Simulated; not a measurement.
# RbLuS2 (NaFeO2 type): exact exchange against the cheap answer (a further series)

Aim: see how the gap and pressure of RbLuS2 (NaFeO2 type) move with the amount and range of exact exchange, and what each run costs.

Program: an electronic-structure code. Level of theory: DFT at several levels, plane waves, PAW. These are calculated values, not measurements.

1 further run of the same task is left out (set aside as unsound or not needed).

### 1 The starting structure

It takes space group R-3m (No. 166, trigonal). The conventional cell has a = 3.987 Å, b = 3.987 Å, c = 22.886 Å, α = 90.00°, β = 90.00°, γ = 120.00°. Rb (site symmetry -3m) has 6 S at 3.30 Å as nearest neighbours. Around Lu (site symmetry -3m) lie 6 S at 2.72 Å. Around S (site symmetry 3m) lie 3 Lu at 2.72 Å and 3 Rb at 3.30 Å.

Coordinates:

```
CELL_PARAMETERS angstrom
1.99340 1.15089 7.62872
-1.99340 1.15089 7.62872
0.00000 -2.30178 7.62872
ATOMIC_POSITIONS crystal
Rb 0.50000 0.50000 0.50000
Lu 0.00000 0.00000 0.00000
S 0.27007 0.27007 0.27007
S 0.72993 0.72993 0.72993
```

An earlier run on this cell at PBE gave 0.55 GPa at 26.252 Å³/atom (8×8×8 mesh), mesh gap 2.30 eV.

The cell stays fixed from here on.

Levels to run, all on a 4×4×4 mesh: HSE06 form (screening 0.6 Å⁻¹); r²SCAN0 form (fraction 0.15); HSE06 form (fraction 0.35, screening 0.1 Å⁻¹). Hardware: 4 threads of Arm Neoverse V2, shared host.

An earlier series ran PBE on this mesh: volume 26.253 Å³/atom, pressure 0.64 GPa, mesh gap 2.29 eV.

### 2 HSE06 form (screening 0.6 Å⁻¹)

The input, input.yaml:

```yaml
crystal:
  lattice:
    - [1.9933989765, 1.1508894357, 7.628718217]
    - [-1.9933989765, 1.1508894357, 7.628718217]
    - [0.0, -2.3017788713, 7.628718217]
  atoms:
    - { symbol: Rb, position: [0.5, 0.5, 0.5] }
    - { symbol: Lu, position: [0.0, 0.0, 0.0] }
    - { symbol: S, position: [0.2700688825, 0.2700688825, 0.2700688825] }
    - { symbol: S, position: [0.7299311175, 0.7299311175, 0.7299311175] }
basis:
  ecutwfc: 420
  ecutrho_ratio: 4
kpoints:
  mp_grid: { grid: [4, 4, 4] }
hamiltonian:
  xc: { preset: hse06, exx: { coeff: 0.25, omega: 0.6 } }
scf:
  occupations: { method: gaussian, width: 0.05 }
  n_extra_bands: 12
output:
  forces: true
  stress: true
  eigenvalues: true
  populations: true
  hubbard: { sites: [{ species: Lu, l: f }] }
  dos: { projected: true, de: 0.02 }
```

Started as:

```sh
> dft run input.yaml --threads 4 --pin off --max-ram 6144MiB --backend cpu --events-out ev --progress --plain --runs-dir out
```

After this run come: r²SCAN0 form (fraction 0.15); HSE06 form (fraction 0.35, screening 0.1 Å⁻¹).

**Question.** What will these runs give? Wanted: for each run, exact exchange; change of gap; pressure.

The runs gave:

| level | exact exchange | gap on the mesh (eV) | change of gap (eV) | pressure (GPa) | wall time | CPU time |
| --- | --- | --- | --- | --- | --- | --- |
| PBE (earlier series) | 0.00 | 2.29 | 0 | 0.6 | 1.6 s | 5.4 s |
| HSE06 form (screening 0.6 Å⁻¹) | 0.25 | 2.69 | +0.40 | 0.5 | 22 s | 75 s |
| r²SCAN0 form (fraction 0.15) | 0.15 | 3.61 | +1.32 | -0.2 | 29 s | 1.7 min |
| HSE06 form (fraction 0.35, screening 0.1 Å⁻¹) | 0.35 | 4.16 | +1.87 | 0.0 | 24 s | 78 s |

Changes count from PBE. Times are on 4 threads of Arm Neoverse V2, shared host; the hybrid runs also made densities of states.

Against 2.29 eV at PBE, the runs with exact exchange give 2.69 (HSE06 form (screening 0.6 Å⁻¹)) to 4.16 eV (HSE06 form (fraction 0.35, screening 0.1 Å⁻¹)). The pressure spans -0.2 to 0.6 GPa, negative where a level wants a smaller cell on this coarse mesh, whose own error is in all of them. The median run with exact exchange took 15 times the CPU time of the cheap one. The cutoffs differ: 500 eV for r²SCAN0 form (fraction 0.15), 420 eV otherwise. Gaps are over this coarse mesh alone, and total energies of different levels can't be compared. The program warned that the SCF threshold is loose for the stress of this hybrid run. Spin–orbit coupling is left out, though the cell holds Lu; it splits the 4f levels.
